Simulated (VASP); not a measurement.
# CdO (Pm-3m) in VASP: notebook, part 3 of 3

VASP 6.6.1. The steps go on from the part before.

**6. Relaxation of cell and atoms, PBE, target pressure 18 GPa, at which the enthalpy is minimised**

This run uses another cell than the first one, of 10.35 Å³/atom, 1.082 times its volume.

INCAR

```
SYSTEM = CdO
ALGO = Fast
EDIFF = 1E-7
EDIFFG = -0.002
ENCUT = 520
GGA = PE
IBRION = 2
ISIF = 3
ISMEAR = 0
LASPH = .TRUE.
LCHARG = .FALSE.
LREAL = .FALSE.
LWAVE = .FALSE.
NELM = 80
NSW = 80
PREC = Accurate
PSTRESS = 180.0
SIGMA = 1.0
```

KPOINTS

```
k-points
0
G
  14 14 14
  0 0 0
```

POSCAR

```
CdO                                     
1.0
    2.7453479972     -0.0000000000     -0.0000000000
   -0.0000000000      2.7453479972     -0.0000000000
    0.0000000000     -0.0000000000      2.7453479972
  Cd              O             
     1     1
Direct
     0.0000000000000000    0.0000000000000000    0.0000000000000000
     0.5000000000000000    0.5000000000000000    0.5000000000000000
```

Potentials or basis: VASP PAW PBE potentials, release 64 (Cd, O).

Run with:

```sh
$ cat potpaw_PBE.64/Cd/POTCAR potpaw_PBE.64/O/POTCAR > POTCAR
$ mpirun -np 1 vasp_std > vasp.out
```

OUTCAR:

```text
SYSTEM = CdO
   EDIFF = 1E-7
   EDIFFG = -0.002
   ENCUT = 520
   GGA = PE
   IBRION = 2
   ISIF = 3
   ISMEAR = 0
   LASPH = .TRUE.
   LREAL = .FALSE.
   NELM = 80
   NSW = 80
   PREC = Accurate
   PSTRESS = 180.0

 ion  position               nearest neighbor table
   1  0.000  0.000  0.000-   2 2.38   2 2.38   2 2.38   2 2.38   2 2.38   2 2.38   2 2.38   2 2.38

   2  0.500  0.500  0.500-   1 2.38   1 2.38   1 2.38   1 2.38   1 2.38   1 2.38   1 2.38   1 2.38

  LATTYP: Found a simple cubic cell.
 ALAT       =     2.7453479972

  Lattice vectors:

 A1 = (   2.7453479972,   0.0000000000,   0.0000000000)
 A2 = (   0.0000000000,   2.7453479972,   0.0000000000)
 A3 = (   0.0000000000,   0.0000000000,   2.7453479972)

Analysis of symmetry for initial positions (statically):
=====================================================================
 Subroutine PRICEL returns:
 Original cell was already a primitive cell.

 Routine SETGRP: Setting up the symmetry group for a
 simple cubic supercell.

 Subroutine GETGRP returns: Found 48 space group operations
 (whereof 48 operations were pure point group operations)
 out of a pool of 48 trial point group operations.

The static configuration has the point symmetry O_h .

Analysis of symmetry for dynamics (positions and initial velocities):
=====================================================================
 Subroutine PRICEL returns:
 Original cell was already a primitive cell.

[... 165 lines left out ...]
 Fermi energy:         5.3347210141

 k-point     1 :       0.0000    0.0000    0.0000
  band No.  band energies     occupation
      1     -14.3454      2.00000
      2      -4.6523      2.00000
      3      -4.6523      2.00000
      4      -2.3276      2.00000
      5      -2.3276      2.00000
      6      -2.3276      2.00000
      7       2.7411      1.99976
      8       2.7411      1.99976
      9       2.7411      1.99976
     10       3.4771      1.99139
     11      19.6685      0.00000
     12      19.6685      0.00000
     13      22.7497      0.00000
[... 477 lines left out ...]
  energy  without entropy=       -6.7642507206  energy(sigma->0) =       -6.81109237

  enthalpy is  TOTEN    =        -4.2742062285 eV   P V=        2.5837277888

[... ionic steps 4 to 14 ...]

--------------------------------------- Ionic step       15  -------------------------------------------

 number of electron      18.0000026 magnetization

------------------------ aborting loop because EDIFF is reached ----------------------------------------
[... 71 lines left out ...]
--------------------------------------- Ionic step       17  -------------------------------------------

 number of electron      18.0000026 magnetization

 Free energy of the ion-electron system (eV)
  ---------------------------------------------------
  ext. energy  EPLUGINS =         0.00000000
  ---------------------------------------------------
  free energy    TOTEN  =        -6.84955382 eV

  energy without entropy =       -6.75677512  energy(sigma->0) =       -6.80316447

 E-fermi :   4.2208     XC(G=0): -12.5639

 val. band max:        3.8420798293   @ k =   0.1429   0.0000   0.0000
 cond. band min:       4.2336642021   @ k =   0.1429   0.0714   0.0000
 fundamental gap:      0.3915843728
 Fermi energy:         4.2208468178

 k-point     1 :       0.0000    0.0000    0.0000
  band No.  band energies     occupation
      1     -14.5844      2.00000
      2      -5.2601      2.00000
      3      -5.2601      2.00000
      4      -3.3756      2.00000
      5      -3.3756      2.00000
      6      -3.3756      2.00000
      7       1.9753      1.99851
      8       1.9753      1.99851
      9       1.9753      1.99851
     10       1.9783      1.99848
     11      17.9472      0.00000
     12      17.9472      0.00000
     13      20.2961      0.00000
[... 401 lines left out ...]
  energy  without entropy=       -6.7567751213  energy(sigma->0) =       -6.80316447

  enthalpy is  TOTEN    =        -4.2743887014 eV   P V=        2.5751651162

 reached required accuracy - stopping structural energy minimisation
```

It took 69 s on 1 thread of Intel Xeon 6975P-C (Granite Rapids), shared host; peak memory 0.16 GiB.

What came out:

```
Free energy                                            : -6.8496 eV
Relaxed volume                                         : 11.46 Å³/atom
Relaxed cell                                           : a = 2.841 Å, b = 2.841 Å, c = 2.841 Å, α = 90.00°, β = 90.00°, γ = 90.00°
Space group after relaxing (to 0.05 Å)                 : Pm-3m (No. 221)
Energy change on relaxing (the enthalpy is what falls) : -211.1 meV/atom
Ionic steps                                            : 17
Pressure after relaxing                                : 18.0 GPa
Band gap on the k mesh                                 : none (metal or under the smearing width)
```

Step by step:
```csv
step,energy change (eV),largest force (eV/Å),pressure (GPa),volume (Å³)
1,0.0000,0.0000,45.01,20.69
2,-0.5351,0.0000,-4.78,26.37
3,-0.4306,0.0000,17.29,23.00
4,-0.4232,0.0000,17.90,22.93
5,-0.4180,0.0000,18.33,22.88
6,-0.4181,0.0000,18.32,22.88
7,-0.4184,0.0000,18.30,22.89
8,-0.4184,0.0000,18.30,22.89
9,-0.4184,0.0000,18.30,22.89
10,-0.4184,0.0000,18.30,22.89
11,-0.4184,0.0000,18.30,22.89
12,-0.4185,0.0000,18.30,22.89
13,-0.4186,0.0000,18.28,22.89
14,-0.4189,0.0000,18.26,22.89
15,-0.4194,0.0000,18.22,22.90
16,-0.4203,0.0000,18.13,22.90
17,-0.4223,0.0000,17.97,22.92
```

Final structure:
```
Cd O
1.0
     2.84063    0.00000    0.00000
     0.00000    2.84063    0.00000
     0.00000    0.00000    2.84063
Cd O
1 1
Direct
  0.00000 0.00000 0.00000
  0.50000 0.50000 0.50000
```

Levels at points of the mesh, in eV from the Fermi level:
| k point | band 5 | band 6 | band 7 | band 8 | band 9 | band 10 | band 11 | band 12 | band 13 |
| --- | --- | --- | --- | --- | --- | --- | --- | --- | --- |
| (0.00, 0.00, 0.00) | -7.60 | -7.60 | -2.25 | -2.25 | -2.25 | -2.24 | 13.73 | 13.73 | 16.08 |
| (0.50, 0.00, 0.00) | -8.45 | -7.54 | -5.44 | -0.99 | -0.99 | 3.66 | 5.18 | 13.90 | 14.50 |
| (0.50, 0.50, 0.00) | -8.05 | -7.13 | -5.25 | -5.25 | -1.45 | 2.69 | 8.46 | 8.46 | 14.25 |
| (0.50, 0.50, 0.50) | -7.09 | -7.09 | -1.85 | -1.85 | -1.85 | 4.86 | 4.86 | 4.86 | 9.52 |

Caveat: the cell is relaxed towards a set pressure, so the enthalpy falls and the energy may rise.

**7. The runs side by side**

| cell | target pressure | gap on the mesh (eV) | pressure (GPa) |
| --- | --- | --- | --- |
| relaxed to 45 GPa | 45 GPa | none | 45.0 |
| relaxed to 112.5 GPa | 112.5 GPa | none | 112.5 |
| relaxed to 18 GPa | 18 GPa | none | 18.0 |

Alike in all rows: task relaxation of cell and atoms; level PBE; potentials or basis VASP PAW PBE potentials, release 64 (Cd, O); no spin polarisation; k mesh 14 × 14 × 14; cutoff (eV) 520; smearing gaussian 1 eV.

Caveats: the cell is relaxed towards a set pressure, so the enthalpy falls and the energy may rise.

Total energies depend on the potentials used, so only differences within one code and one set of settings carry meaning.
